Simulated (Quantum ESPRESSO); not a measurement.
# H on fcc sites of Ni(111), stepped through the coverage, part 7 of 10

Aim: how the results for H on fcc sites of Ni(111) change with the coverage.

Quantum ESPRESSO 7.5; plane-wave DFT, PBE, GBRV ultrasoft pseudopotentials.

So far. Step 7 (Relaxation with pw.x, 0.1667 ML): The relaxation lowers the energy by 4 meV an atom. On the free atoms the largest force ends at 0.033 eV/Å. Step 8 (Ground state, 0.1667 ML): Inside the slab this potential holds the local part of the pseudopotentials, which can be repulsive at the nuclei; only its value in the vacuum has a meaning of its own.

### Step 9. Relaxation with pw.x, 0.75 ML

System of this step: Ni(111), 3 layers, 4 sites a cell, 3 H on fcc sites. The cell holds 15 atoms: 12 Ni and 3 H. Cell: a = 4.975 Å, b = 4.975 Å, c = 18.826 Å, α = 90.0°, β = 90.0°, γ = 60.0°. It derives from Ni. Vacuum lies along c.

Input file m6.relax.in:

```
&control
  prefix = 'm6.relax'
  outdir = './out'
  pseudo_dir = './pseudo'
  nstep = 70
  forc_conv_thr = 0.0015
  calculation = 'relax'
/
&system
  ibrav = 0
  nat = 15
  ntyp = 2
  ecutwfc = 40
  ecutrho = 200
  occupations = 'smearing'
  smearing = 'mv'
  degauss = 0.02
  nspin = 2
  starting_magnetization(1) = 0.12
/
&electrons
  conv_thr = 1e-07
  mixing_beta = 0.3
  electron_maxstep = 120
  mixing_mode = 'local-TF'
/
&ions
/
ATOMIC_SPECIES
  Ni  58.6934  ni_pbe_v1.4.uspp.F.UPF
  H   1.0080  h_pbe_v1.4.uspp.F.UPF
CELL_PARAMETERS angstrom
  4.97456844933298 0.00000000000000 0.00000000000000
  2.48728422466649 4.30810264998692 0.00000000000000
  0.00000000000000 0.00000000000000 18.82603589454892
ATOMIC_POSITIONS crystal
  Ni  0.000000000000 0.500000000000 0.371566804386 0 0 0
  Ni  0.500000000000 0.000000000000 0.371566804386 0 0 0
  Ni  0.500000000000 0.500000000000 0.371566804386 0 0 0
  Ni  0.000000000000 0.000000000000 0.371566804386 0 0 0
  Ni  0.166666666700 0.666666666700 0.479441827923 0 0 0
  Ni  0.666666666700 0.166666666700 0.479441827923 0 0 0
  Ni  0.666666666700 0.666666666700 0.479441827923 0 0 0
  Ni  0.166666666700 0.166666666700 0.479441827923 0 0 0
  Ni  0.833333333300 0.333333333300 0.587316851460
  Ni  0.333333333300 0.833333333300 0.587316851460
  Ni  0.333333333300 0.333333333300 0.587316851460
  Ni  0.833333333300 0.833333333300 0.587316851460
  H   0.000000000000 0.500000000000 0.628433195614
  H   0.500000000000 0.000000000000 0.628433195614
  H   0.500000000000 0.500000000000 0.628433195614
K_POINTS automatic
  5 5 1 0 0 0
```

On the command line:

```sh
> OMP_NUM_THREADS=1 mpirun -n 16 pw.x -nk 2 -in m6.relax.in > m6.relax.out
```

What it wrote:

```text
[banner, memory and clock lines left out]
Program PWSCF v.7.5 starts
[...]
Message from routine setup:
[...]
number of electrons       =       219.00
     number of Kohn-Sham states=          132
     kinetic-energy cutoff     =      40.0000  Ry
     charge density cutoff     =     200.0000  Ry
[...]
number of k points=     5  Marzari-Vanderbilt smearing, width (Ry)=  0.0200
[...]
Dense  grid:   129965 G-vectors     FFT dimensions: (  45,  45, 162)
[...]
negative rho (up, down):  3.383E-03 2.627E-03
     Starting wfcs are  159 randomized atomic wfcs
[...]
negative rho (up, down):  3.637E-01 3.696E-01
[...]
estimated scf accuracy    <    2319.53975863 Ry
     total magnetization       =     1.99 Bohr mag/cell
     absolute magnetization    =     2.13 Bohr mag/cell
[...]
negative rho (up, down):  2.736E-01 2.749E-01
[...]
estimated scf accuracy    <     125.53822102 Ry
     total magnetization       =    10.97 Bohr mag/cell
     absolute magnetization    =    12.10 Bohr mag/cell
[...]
negative rho (up, down):  1.830E-01 1.836E-01
[...]
estimated scf accuracy    <      34.03044457 Ry
     total magnetization       =    12.14 Bohr mag/cell
     absolute magnetization    =    13.27 Bohr mag/cell
[...]
negative rho (up, down):  6.703E-02 6.723E-02
[...]
estimated scf accuracy    <      10.03633747 Ry
     total magnetization       =     9.36 Bohr mag/cell
     absolute magnetization    =    11.03 Bohr mag/cell
[...]
negative rho (up, down):  2.494E-02 2.515E-02
[...]
estimated scf accuracy    <       2.69563587 Ry
     total magnetization       =     8.74 Bohr mag/cell
     absolute magnetization    =    10.05 Bohr mag/cell
[...]
estimated scf accuracy    <       1.08159208 Ry
     total magnetization       =     8.44 Bohr mag/cell
     absolute magnetization    =     9.77 Bohr mag/cell
[...]
negative rho (up, down):  9.195E-04 9.168E-04
[...]
estimated scf accuracy    <       0.86983776 Ry
     total magnetization       =     7.84 Bohr mag/cell
     absolute magnetization    =     9.14 Bohr mag/cell
[...]
negative rho (up, down):  1.892E-03 1.889E-03
[...]
estimated scf accuracy    <       0.54018398 Ry
     total magnetization       =     7.26 Bohr mag/cell
     absolute magnetization    =     8.50 Bohr mag/cell
[...]
negative rho (up, down):  2.907E-04 2.888E-04
[...]
estimated scf accuracy    <       0.42145910 Ry
     total magnetization       =     7.03 Bohr mag/cell
     absolute magnetization    =     8.22 Bohr mag/cell
[...]
negative rho (up, down):  2.779E-02 2.642E-02
[...]
estimated scf accuracy    <       0.37822893 Ry
     total magnetization       =     7.00 Bohr mag/cell
     absolute magnetization    =     8.14 Bohr mag/cell
[...]
negative rho (up, down):  5.102E-02 4.908E-02
[...]
estimated scf accuracy    <       0.31421736 Ry
     total magnetization       =     6.72 Bohr mag/cell
     absolute magnetization    =     7.53 Bohr mag/cell
[...]
negative rho (up, down):  4.656E-02 4.438E-02
[...]
estimated scf accuracy    <       0.11178139 Ry
     total magnetization       =     6.86 Bohr mag/cell
     absolute magnetization    =     7.62 Bohr mag/cell
[...]
negative rho (up, down):  5.197E-02 4.851E-02
[...]
estimated scf accuracy    <       0.07624600 Ry
     total magnetization       =     6.84 Bohr mag/cell
     absolute magnetization    =     7.63 Bohr mag/cell
[...]
negative rho (up, down):  5.220E-02 4.867E-02
[...]
estimated scf accuracy    <       0.04467729 Ry
     total magnetization       =     7.08 Bohr mag/cell
     absolute magnetization    =     8.03 Bohr mag/cell
[...]
negative rho (up, down):  5.974E-02 5.635E-02
[...]
estimated scf accuracy    <       0.03859572 Ry
     total magnetization       =     7.06 Bohr mag/cell
     absolute magnetization    =     8.05 Bohr mag/cell
[...]
negative rho (up, down):  4.114E-02 3.910E-02
[...]
estimated scf accuracy    <       0.02321111 Ry
     total magnetization       =     7.15 Bohr mag/cell
     absolute magnetization    =     8.21 Bohr mag/cell
[...]
negative rho (up, down):  2.875E-02 2.748E-02
[...]
estimated scf accuracy    <       0.01500760 Ry
     total magnetization       =     7.12 Bohr mag/cell
     absolute magnetization    =     8.22 Bohr mag/cell
[...]
negative rho (up, down):  1.423E-02 1.391E-02
[...]
estimated scf accuracy    <       0.00767812 Ry
     total magnetization       =     7.12 Bohr mag/cell
     absolute magnetization    =     8.23 Bohr mag/cell
[...]
negative rho (up, down):  1.237E-02 1.219E-02
[...]
estimated scf accuracy    <       0.00163472 Ry
     total magnetization       =     7.16 Bohr mag/cell
     absolute magnetization    =     8.26 Bohr mag/cell
[...]
negative rho (up, down):  1.060E-02 1.042E-02
[...]
estimated scf accuracy    <       0.00053486 Ry
     total magnetization       =     7.17 Bohr mag/cell
     absolute magnetization    =     8.26 Bohr mag/cell
[...]
negative rho (up, down):  4.976E-03 4.943E-03
[...]
estimated scf accuracy    <       0.00037336 Ry
     total magnetization       =     7.18 Bohr mag/cell
     absolute magnetization    =     8.26 Bohr mag/cell
[...]
negative rho (up, down):  3.369E-03 3.431E-03
[...]
estimated scf accuracy    <       0.00013811 Ry
     total magnetization       =     7.17 Bohr mag/cell
     absolute magnetization    =     8.25 Bohr mag/cell
[...]
negative rho (up, down):  1.935E-03 2.054E-03
[...]
estimated scf accuracy    <       0.00003907 Ry
     total magnetization       =     7.17 Bohr mag/cell
     absolute magnetization    =     8.24 Bohr mag/cell
[...]
negative rho (up, down):  1.305E-03 1.472E-03
[...]
estimated scf accuracy    <       0.00002333 Ry
     total magnetization       =     7.17 Bohr mag/cell
     absolute magnetization    =     8.24 Bohr mag/cell
[...]
negative rho (up, down):  1.129E-03 1.306E-03
[...]
estimated scf accuracy    <       0.00000480 Ry
     total magnetization       =     7.17 Bohr mag/cell
     absolute magnetization    =     8.24 Bohr mag/cell
[...]
negative rho (up, down):  1.088E-03 1.269E-03
[...]
estimated scf accuracy    <       0.00000394 Ry
     total magnetization       =     7.17 Bohr mag/cell
     absolute magnetization    =     8.24 Bohr mag/cell
[...]
negative rho (up, down):  1.053E-03 1.242E-03
[...]
estimated scf accuracy    <       0.00000137 Ry
[...]
total magnetization       =     7.21 Bohr mag/cell
     absolute magnetization    =     8.28 Bohr mag/cell
[...]
negative rho (up, down):  9.133E-04 1.108E-03
[...]
estimated scf accuracy    <       0.00000003 Ry
     total magnetization       =     7.21 Bohr mag/cell
     absolute magnetization    =     8.28 Bohr mag/cell
[...]
negative rho (up, down):  9.076E-04 1.102E-03
[...]
estimated scf accuracy    <       0.00000002 Ry
     total magnetization       =     7.21 Bohr mag/cell
     absolute magnetization    =     8.28 Bohr mag/cell
[...]
negative rho (up, down):  9.020E-04 1.096E-03
[...]
the Fermi energy is     2.5496 ev
!    total energy              =   -4122.55625768 Ry
     estimated scf accuracy    <          7.9E-09 Ry
     smearing contrib. (-TS)   =      -0.00302048 Ry
     internal energy E=F+TS    =   -4122.55323721 Ry
[...]
one-electron contribution =  -24351.79386649 Ry
     hartree contribution      =   12195.43328265 Ry
     xc contribution           =    -428.62580940 Ry
     ewald contribution        =    8462.43315603 Ry
     total magnetization       =     7.21 Bohr mag/cell
     absolute magnetization    =     8.28 Bohr mag/cell
     convergence has been achieved in  22 iterations
     negative rho (up, down):  9.020E-04 1.096E-03
[...]
Total force =     0.024669     Total SCF correction =     0.000413
[...]
negative rho (up, down):  1.025E-03 9.796E-04
[...]
negative rho (up, down):  8.650E-04 9.233E-04
[...]
estimated scf accuracy    <       0.21982824 Ry
     total magnetization       =     7.13 Bohr mag/cell
     absolute magnetization    =     8.21 Bohr mag/cell
[...]
negative rho (up, down):  8.048E-04 8.894E-04
[...]
estimated scf accuracy    <       0.24468456 Ry
     total magnetization       =     7.25 Bohr mag/cell
     absolute magnetization    =     8.32 Bohr mag/cell
[...]
negative rho (up, down):  7.451E-04 8.518E-04
[...]
estimated scf accuracy    <       0.02721203 Ry
     total magnetization       =     7.21 Bohr mag/cell
     absolute magnetization    =     8.28 Bohr mag/cell
[...]
negative rho (up, down):  5.385E-04 6.964E-04
[...]
estimated scf accuracy    <       0.01713972 Ry
     total magnetization       =     7.20 Bohr mag/cell
     absolute magnetization    =     8.27 Bohr mag/cell
[...]
negative rho (up, down):  5.107E-04 6.710E-04
[...]
estimated scf accuracy    <       0.00081528 Ry
     total magnetization       =     7.22 Bohr mag/cell
     absolute magnetization    =     8.29 Bohr mag/cell
[...]
negative rho (up, down):  4.778E-04 6.346E-04
[...]
estimated scf accuracy    <       0.00010738 Ry
     total magnetization       =     7.23 Bohr mag/cell
     absolute magnetization    =     8.30 Bohr mag/cell
[...]
negative rho (up, down):  4.424E-04 5.940E-04
[...]
estimated scf accuracy    <       0.00016627 Ry
     total magnetization       =     7.23 Bohr mag/cell
     absolute magnetization    =     8.30 Bohr mag/cell
[...]
negative rho (up, down):  3.987E-04 5.448E-04
[...]
the Fermi energy is     2.5427 ev
!    total energy              =   -4122.55950763 Ry
     estimated scf accuracy    <          1.6E-09 Ry
     smearing contrib. (-TS)   =      -0.00290887 Ry
     internal energy E=F+TS    =   -4122.55659876 Ry
[...]
one-electron contribution =  -24267.51070454 Ry
     hartree contribution      =   12153.25551150 Ry
     xc contribution           =    -428.53962696 Ry
     ewald contribution        =    8420.23822125 Ry
     total magnetization       =     7.36 Bohr mag/cell
     absolute magnetization    =     8.44 Bohr mag/cell
     convergence has been achieved in  24 iterations
     negative rho (up, down):  8.869E-04 1.082E-03
[...]
Total force =     0.007733     Total SCF correction =     0.000100
[...]
negative rho (up, down):  9.888E-04 9.583E-04
[...]
negative rho (up, down):  1.132E-03 1.188E-03
[...]
estimated scf accuracy    <       0.21614305 Ry
     total magnetization       =     7.47 Bohr mag/cell
     absolute magnetization    =     8.54 Bohr mag/cell
[...]
negative rho (up, down):  1.207E-03 1.283E-03
[...]
estimated scf accuracy    <       0.22654417 Ry
     total magnetization       =     7.30 Bohr mag/cell
     absolute magnetization    =     8.39 Bohr mag/cell
[...]
negative rho (up, down):  1.316E-03 1.408E-03
[...]
estimated scf accuracy    <       0.04271276 Ry
     total magnetization       =     7.40 Bohr mag/cell
     absolute magnetization    =     8.48 Bohr mag/cell
[...]
negative rho (up, down):  2.025E-03 2.169E-03
[...]
estimated scf accuracy    <       0.02428742 Ry
     total magnetization       =     7.40 Bohr mag/cell
     absolute magnetization    =     8.48 Bohr mag/cell
[...]
negative rho (up, down):  2.155E-03 2.305E-03
[...]
estimated scf accuracy    <       0.00045651 Ry
     total magnetization       =     7.37 Bohr mag/cell
     absolute magnetization    =     8.45 Bohr mag/cell
[...]
negative rho (up, down):  2.209E-03 2.355E-03
[...]
estimated scf accuracy    <       0.00032618 Ry
     total magnetization       =     7.37 Bohr mag/cell
     absolute magnetization    =     8.45 Bohr mag/cell
[...]
negative rho (up, down):  2.234E-03 2.376E-03
[...]
estimated scf accuracy    <       0.00015803 Ry
     total magnetization       =     7.37 Bohr mag/cell
     absolute magnetization    =     8.45 Bohr mag/cell
[...]
negative rho (up, down):  2.270E-03 2.400E-03
[...]
estimated scf accuracy    <       0.00009122 Ry
     total magnetization       =     7.37 Bohr mag/cell
     absolute magnetization    =     8.45 Bohr mag/cell
[...]
negative rho (up, down):  2.191E-03 2.327E-03
[...]
estimated scf accuracy    <       0.00005377 Ry
     total magnetization       =     7.36 Bohr mag/cell
     absolute magnetization    =     8.45 Bohr mag/cell
[...]
negative rho (up, down):  2.073E-03 2.217E-03
[...]
estimated scf accuracy    <       0.00002445 Ry
     total magnetization       =     7.36 Bohr mag/cell
     absolute magnetization    =     8.45 Bohr mag/cell
[...]
negative rho (up, down):  1.808E-03 1.972E-03
[...]
estimated scf accuracy    <       0.00001339 Ry
     total magnetization       =     7.36 Bohr mag/cell
     absolute magnetization    =     8.44 Bohr mag/cell
[...]
negative rho (up, down):  1.547E-03 1.722E-03
[...]
estimated scf accuracy    <       0.00000791 Ry
     total magnetization       =     7.36 Bohr mag/cell
     absolute magnetization    =     8.44 Bohr mag/cell
[...]
negative rho (up, down):  1.319E-03 1.498E-03
[...]
estimated scf accuracy    <       0.00000505 Ry
     total magnetization       =     7.36 Bohr mag/cell
     absolute magnetization    =     8.44 Bohr mag/cell
[...]
negative rho (up, down):  1.222E-03 1.404E-03
[...]
estimated scf accuracy    <       0.00000449 Ry
     total magnetization       =     7.36 Bohr mag/cell
     absolute magnetization    =     8.44 Bohr mag/cell
[...]
negative rho (up, down):  1.061E-03 1.245E-03
[...]
estimated scf accuracy    <       0.00000410 Ry
     total magnetization       =     7.36 Bohr mag/cell
     absolute magnetization    =     8.44 Bohr mag/cell
[...]
negative rho (up, down):  9.551E-04 1.141E-03
[...]
estimated scf accuracy    <       0.00000158 Ry
     total magnetization       =     7.36 Bohr mag/cell
     absolute magnetization    =     8.44 Bohr mag/cell
[...]
negative rho (up, down):  9.187E-04 1.106E-03
[...]
estimated scf accuracy    <       0.00000072 Ry
     total magnetization       =     7.36 Bohr mag/cell
     absolute magnetization    =     8.44 Bohr mag/cell
[...]
negative rho (up, down):  9.151E-04 1.103E-03
[...]
estimated scf accuracy    <       0.00000063 Ry
     total magnetization       =     7.36 Bohr mag/cell
     absolute magnetization
```

The job ended after 13 min (16 MPI ranks of Arm Neoverse V2, shared host; peak memory 1.7 GiB).

Step by step:

```
step  energy less that of the first step (eV)  largest force (eV/Å)
   1                                   0.0000                0.5496
   2                                  -0.0319                0.4440
   3                                  -0.0527                0.3414
   4                                  -0.0688                0.2092
   5                                  -0.0764                0.2073
   6                                  -0.0824                0.2283
   7                                  -0.0892                0.1927
   8                                  -0.0951                0.1316
   9                                  -0.0969                0.1119
  10                                  -0.0983                0.0881
  11                                  -0.0990                0.0532
  12                                  -0.0994                0.0308
```

The atoms that moved most (Å):

```
atom      dx      dy     dz  length
 H15  -0.012  -0.007  0.121   0.122
 H13   0.012  -0.007  0.121   0.122
 H14   0.000   0.014  0.121   0.122
Ni11   0.000   0.000  0.047   0.047
 Ni9   0.000  -0.009  0.006   0.011
Ni12   0.008   0.004  0.006   0.011
Ni10  -0.008   0.004  0.006   0.011
```

The relaxation lowers the energy by 7 meV an atom. On the free atoms the largest force ends at 0.031 eV/Å.

Read from the output:

```
free energy            : -56090.2821 eV
Fermi energy           : 2.541 eV
magnetization          : 7.37 μB
absolute magnetization : 8.45 μB
```

(Part 7 of 10 ends here.)

[Logs are printed without paths, hosts, clocks, repeated set-up lines and the standing remarks that a program may print on its own settings, such as how far it seeks lower states.]

[Hosts, paths, dates, database ids (printed as entryN), source tags and the programs' standing remarks are cut or masked in the printed files.]

[Maps of the electrostatic potential energy from the unnamed code leave out the sawtooth potential of an applied field or a dipole correction, so their vacuum need not be flat; planar profiles and work functions include it.]
